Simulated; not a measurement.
# ThN (WC-type structure)

The computed numbers are results of PBE, scalar-relativistic (no spin polarisation) in a plane-wave PAW code at 420 eV, 8×8×8 k-mesh, Gaussian smearing of 0.05 eV; PAW files: the program's generated set soft_2.

```cif
data_structure
_symmetry_space_group_name_H-M 'P 1'
_symmetry_Int_Tables_number 1
_cell_length_a 6.9851
_cell_length_b 3.4925
_cell_length_c 3.2723
_cell_angle_alpha 90.000
_cell_angle_beta 90.000
_cell_angle_gamma 120.000
_cell_volume 69.14
loop_
_atom_site_label
_atom_site_type_symbol
_atom_site_fract_x
_atom_site_fract_y
_atom_site_fract_z
_atom_site_occupancy
Th1 Th 0.00000 0.00000 0.00000 1
N1 N 0.33333 0.33333 0.50000 1
Th2 Th 0.50000 0.00000 0.00000 1
N2 N 0.83333 0.33333 0.50000 1
```

The start was a prototype's sites filled with these elements. The Crystallography Open Database lists the compound in space group Fm-3m (rock salt), so this is a trial structure.

The cell above (space group P-6m2 at a tolerance of 0.05 Å) comes from a relaxation within its symmetry on a finer mesh. All atoms were then moved at random (spread 0.05 Å) and the cell was relaxed without symmetry at fixed volume.

A non-hydrostatic stress of up to 0.5 GPa remains in this cell.

Task: Does the structure survive?

Result: It returns: the energy ends within 0.1 meV/atom of the undisturbed cell and space group P-6m2 is found again (tolerance 0.05 Å). The test covers only distortions that fit this cell.

Scalar-relativistic only: spin–orbit splittings of the heavy atoms' levels are missing. The k-mesh is coarse, so small energy differences aren't converged.

Wall times with 4 atoms in the input, where recorded: PBE single point, 7 s; PBE fixed-volume relaxation, 92 s. They ran on 2 threads (processor not recorded). Launch command: `dft run input.yaml --threads 2 --pin off --max-ram 3072MiB --backend cpu --events-out ev --progress --plain --runs-dir out`. This isn't a like-for-like benchmark. The program was a development build.
